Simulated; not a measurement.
C started at a second open point in 4H-SiC, 257 atoms, charge −2

All numbers come from an electronic-structure code (PAW, plane waves, no spin–orbit coupling) at the single k point (¼, ¼, ¼) without its symmetry partners. The atoms were relaxed with PBEsol in a fixed cell; other functionals are single points on those atoms unless said otherwise. The valence top and gap of the host come from its small cell on a dense mesh, with the band extrema sought between the mesh points, lined up by the mean potential, PBEsol gap 2.12 eV, HSE06 gap 3.14 eV. The charge correction uses an assumed dielectric constant of 9.7.

Cell: a = 12.312 Å, b = 10.663 Å, c = 20.152 Å, α = 90.00°, β = 90.00°, γ = 90.00°.

Nearest atoms after relaxation, from the placed atom (for vacancies from the middle of the vacant sites): C at 1.46 Å, Si at 1.78 Å, Si at 1.82 Å, Si at 1.85 Å, C at 2.71 Å, C at 2.77 Å, C at 2.79 Å, Si at 2.85 Å.

Chemical potentials μ are those of reference phases of the elements at zero temperature by the same functional (the usual solids, diamond for C, grey Sn, and the molecules H2, N2, O2, F2, Cl2, Br2 and S8).

```csv
functional,E(defect) − E(host) − Σ nμ + q·E_VBM (eV),monopole (eV),alignment (eV),formation energy at E_F = VBM (eV),moment (μB),"wall time, shared host"
PBEsol,9.68,0.53,-0.10,10.11,0 (no spin),66 s on NVIDIA GB300 (relaxation)
```

**Question.** Estimate the formation energy and moment that HSE06 gives on these atoms.

**Answer.** 11.87 eV at E_F = VBM (11.42 eV before the monopole term 0.53 eV and the alignment -0.08 eV), moment 0 (no spin).

HSE06 one-electron levels near the gap (the ten most localised at most), from the host's valence top, not corrected for the charge's images:

```csv
level (eV),spin,filling,atoms sharing it,element of the atom with most weight
-0.28,both,2.00,91.6,spread
-0.08,both,2.00,48.5,C
-0.04,both,2.00,92.3,spread
0.30,both,2.00,14.4,C
1.27,both,2.00,9.8,C
2.01,both,2.00,8.0,C
3.40,both,0.00,134.2,spread
```

All elements are taken at their own reference at once; growth conditions shift these energies, within the limits that competing phases set.

One k point and a cell of this size can leave errors of several tenths of an eV in such numbers.
